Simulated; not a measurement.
5 guesses for Ti₂Cl and where they end

The calculation used DFT PBE, scalar-relativistic, plane waves, PAW. Settings: cutoff 420 eV, Γ-centred meshes spaced at most about 0.3 Å⁻¹, and about 0.25 Å⁻¹ or finer for metals (2π included), Gaussian smearing. Collinear spin in cells that started with moments and kept them past the coarse steps, no spin elsewhere.

Each guess was relaxed in cell and atoms at zero pressure, within the symmetry of its start. Temperature and zero-point effects are left out. Coordination counts Cl atoms around Ti (those within 1.25 times the shortest such distance or 1.15 times the sum of covalent radii, 1.27 where that leaves under three; a plus sign parts nearer from farther groups).

| guess | made from | start group | V start (Å³/atom) | end group | V end (Å³/atom) | coordination at the end | gap on mesh (eV) | largest moment (μB) | E over the lowest end (meV/atom) |
| --- | --- | --- | --- | --- | --- | --- | --- | --- | --- |
| 1 | Te2Au type | C2/m | 17.2 | C2/m | 17.7 | Ti 2+1 | 0 | - | 0 |
| 2 | Te2Ir type | P4_2/mnm | 18.2 | ? | ? | ? | ? | ? | ? |
| 3 | random cell | P6/mmm | 19.2 | P6/mmm | 17.8 | Ti 3 | 0 | - | 747 |
| 4 | Ga2Cu type | P4/mmm | 17.9 | P4/mmm | 16.7 | Ti 4 | 0 | - | 559 |
| 5 | EuGa2 type | P6/mmm | 20.9 | P6/mmm | 18.2 | Ti 6 | 0 | 0.7 | 1015 |

Guess 2 as it starts:

```
Ti Cl
1.0
     5.42408    0.00000    0.00000
     0.00000    5.42408    0.00000
     0.00000    0.00000    3.70743
Ti Cl
4 2
Direct
  0.30660 0.30660 0.00000
  0.19340 0.80660 0.50000
  0.69340 0.69340 0.00000
  0.80660 0.19340 0.50000
  0.00000 0.00000 0.00000
  0.50000 0.50000 0.50000
```

**Question.** Predict the end of this guess and its energy over the lowest end.

**Answer.** It ends in the anti-rutile type, space group P4_2/mnm (No. 136), with a = 5.534 Å, c = 3.356 Å, 17.1 Å³/atom and no gap, without spin. It lies 0.32 eV/atom over the lowest end, above guess 1 and below guess 4. Counting Cl atoms around Ti, this end has Ti 3 and the lowest (guess 1) has Ti 2+1.

```
Ti Cl
1.0
     5.53366    0.00000    0.00000
     0.00000    5.53366    0.00000
     0.00000    0.00000    3.35619
Ti Cl
4 2
Direct
  0.29171 0.29171 0.00000
  0.20829 0.79171 0.50000
  0.70829 0.70829 0.00000
  0.79171 0.20829 0.50000
  0.00000 0.00000 0.00000
  0.50000 0.50000 0.50000
```

Energies over the elements count from the elements' standard structures at the same level (Cl₂ as a molecule), with no fitted energy shifts.

**Question.** Is the lowest end bound against the elements?

**Answer.** Yes: its formation energy is −0.46 eV/atom. Whether it is stable depends on the other phases of the system, which aren't compared here.

In C2/m, P4/mmm, P6/mmm at 17.8 Å³/atom an odd number of electrons in the primitive cell allows no gap without spin; a larger cell or a magnetic state could open one. The magnetic state reached may not be the lowest. Cells relaxed within their symmetry can be saddle points. A lower structure may well exist outside this small set. Some structure types and database cells were kept out of the candidates from the start, so a known form may be missing.

Time and hardware: 5 of the runs behind this (PBE cell relaxation; inputs of 3 to 6 atoms) took 90 s to 8.5 min of wall time each (median 3.7 min), on one thread of Intel Xeon at 2.5 GHz (Skylake/Cascade Lake). Launch command: `dft run input.yaml --threads 1 --pin off --max-ram 2560MiB --backend cpu --events-out ev --progress --plain --runs-dir out`. The hosts were shared, and the program was a development build.
